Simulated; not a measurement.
Method: DFT PBE, scalar-relativistic, plane waves, PAW. Several structures of BaSb3F were relaxed, and the powder pattern of one of them was computed from 10° to 70° in 2θ (λ = 1.5406 Å; lines under 1 % are left out).

Cu Kα1 powder pattern (kinematic, no thermal factors).
| 2θ (°) | relative intensity |
| --- | --- |
| 10.90 | 60 |
| 21.89 | 14 |
| 22.41 | 85 |
| 29.50 | 9 |
| 29.90 | 81 |
| 33.10 | 23 |
| 35.63 | 100 |
| 38.72 | 14 |
| 39.66 | 50 |
| 41.25 | 9 |
| 43.72 | 11 |
| 44.64 | 5 |
| 45.75 | 8 |
| 46.03 | 25 |
| 49.15 | 7 |
| 50.19 | 4 |
| 52.58 | 24 |
| 53.38 | 12 |
| 56.62 | 9 |
| 56.68 | 4 |
| 57.33 | 16 |
| 58.55 | 3 |
| 60.54 | 1 |
| 61.22 | 8 |
| 62.12 | 3 |
| 62.34 | 5 |
| 64.26 | 9 |
| 64.92 | 6 |
| 66.00 | 16 |
| 67.82 | 11 |
| 69.35 | 28 |
| 69.45 | 1 |

Question: Which structure gives it?
1.

```cif
data_structure
_symmetry_space_group_name_H-M 'P4mm'
_symmetry_Int_Tables_number 99
_cell_length_a 4.5418
_cell_length_b 4.5418
_cell_length_c 8.1136
_cell_angle_alpha 90.000
_cell_angle_beta 90.000
_cell_angle_gamma 90.000
_cell_volume 167.37
loop_
_atom_site_label
_atom_site_type_symbol
_atom_site_symmetry_multiplicity
_atom_site_Wyckoff_symbol
_atom_site_fract_x
_atom_site_fract_y
_atom_site_fract_z
_atom_site_occupancy
Ba1 Ba 1 a 0.00000 0.00000 0.74354 1
Sb1 Sb 2 c 0.50000 0.00000 0.40135 1
Sb2 Sb 1 b 0.50000 0.50000 0.16630 1
F1 F 1 b 0.50000 0.50000 0.77594 1
```

2.

```cif
data_structure
_symmetry_space_group_name_H-M 'R3m:H'
_symmetry_Int_Tables_number 160
_cell_length_a 7.7040
_cell_length_b 7.7040
_cell_length_c 9.3800
_cell_angle_alpha 90.000
_cell_angle_beta 90.000
_cell_angle_gamma 120.000
_cell_volume 482.14
loop_
_atom_site_label
_atom_site_type_symbol
_atom_site_symmetry_multiplicity
_atom_site_Wyckoff_symbol
_atom_site_fract_x
_atom_site_fract_y
_atom_site_fract_z
_atom_site_occupancy
Ba1 Ba 3 a 0.00000 0.00000 0.94627 1
Sb1 Sb 9 b 0.12440 0.24880 0.31201 1
F1 F 3 a 0.00000 0.00000 0.69569 1
```

3.

```cif
data_structure
_symmetry_space_group_name_H-M 'Pm-3m'
_symmetry_Int_Tables_number 221
_cell_length_a 5.1582
_cell_length_b 5.1582
_cell_length_c 5.1582
_cell_angle_alpha 90.000
_cell_angle_beta 90.000
_cell_angle_gamma 90.000
_cell_volume 137.24
loop_
_atom_site_label
_atom_site_type_symbol
_atom_site_symmetry_multiplicity
_atom_site_Wyckoff_symbol
_atom_site_fract_x
_atom_site_fract_y
_atom_site_fract_z
_atom_site_occupancy
Ba1 Ba 1 a 0.00000 0.00000 0.00000 1
Sb1 Sb 3 c 0.00000 0.50000 0.50000 1
F1 F 1 b 0.50000 0.50000 0.50000 1
```

4.

```cif
data_structure
_symmetry_space_group_name_H-M 'I4mm'
_symmetry_Int_Tables_number 107
_cell_length_a 4.2566
_cell_length_b 4.2566
_cell_length_c 16.8064
_cell_angle_alpha 90.000
_cell_angle_beta 90.000
_cell_angle_gamma 90.000
_cell_volume 304.51
loop_
_atom_site_label
_atom_site_type_symbol
_atom_site_symmetry_multiplicity
_atom_site_Wyckoff_symbol
_atom_site_fract_x
_atom_site_fract_y
_atom_site_fract_z
_atom_site_occupancy
Ba1 Ba 2 a 0.00000 0.00000 0.05537 1
Sb1 Sb 4 b 0.00000 0.50000 0.24785 1
Sb2 Sb 2 a 0.00000 0.00000 0.38488 1
F1 F 2 a 0.50000 0.50000 0.06277 1
```

Answer: 1. Its strongest line, at 2θ = 35.63°, has d = λ/(2 sin θ) = 2.518 Å and is the (1 1 2) reflection of the conventional P4mm cell with a = 4.542 Å, c = 8.114 Å. The others have their strongest lines at 28.4° (2); 30.0° (3); 31.5° (4).

The cells needn't be stable.
